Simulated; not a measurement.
The calculation used an electronic-structure code, DFT PBE, scalar-relativistic, plane waves, PAW. Cutoff 420 eV, Γ-centred meshes of about 0.25 Å⁻¹ or finer for metals and 0.3 Å⁻¹ for insulators (2π included), Gaussian smearing. These runs have no spin polarisation.

A search over trial structures of NiGe2O3 gave this relaxed cell.

```
CELL_PARAMETERS angstrom
5.33822 -1.43929 0.00000
5.33822 1.43929 0.00000
-0.35165 0.00000 4.71781
ATOMIC_POSITIONS crystal
Ni 0.76189 0.76189 0.13157
Ge 0.08472 0.08472 0.03772
Ge 0.37025 0.37025 0.52553
O 0.51338 0.51338 0.80099
O 0.79683 0.79683 0.70753
O 0.95536 0.95536 0.29666
```

Question: Is this structure dynamically stable?

Answer: As far as tested, yes. The phonons at Γ show no imaginary mode. (Phonon run: 12×12×8 k mesh, Gaussian smearing of 0.10 eV.) After random moves of the atoms it relaxes back. Other q points weren't tested. The optical modes at Γ run from 79 to 587 cm⁻¹. Ni has 2 O at 2.07–2.15 Å, 2 Ge at 2.39 Å and 2 Ge at 2.56 Å; Ge on its first site has 3 O at 1.91–1.94 Å and 2 Ni at 2.39 Å; Ge on its second site has 3 O at 1.88–1.93 Å, 2 O at 2.05 Å and 2 Ni at 2.56 Å; O on its first site is surrounded by 3 Ge at 1.93–1.94 Å; 2 more sites not described.

In such compounds of Ni a zero gap at this level may well be an artefact, since no Hubbard U is applied. Spin polarisation was left out, though Ni can carry moments; a magnetic state may lie lower. Phonons of metals hang on the k mesh and the smearing.

Wall-clock times, where recorded: PBE cell relaxation (6 atoms), 5.8 min on one thread; PBE phonon run, 7.1 min on 3 threads. They ran on Intel Xeon 6975P-C (Granite Rapids). Launch command of the longer: `dft run input.yaml --threads 3 --pin off --max-ram 7680MiB --backend cpu --events-out ev --progress --plain --runs-dir out`. The times give a sense of scale, and aren't a controlled comparison. The hosts were shared with other jobs. The program was a development build.
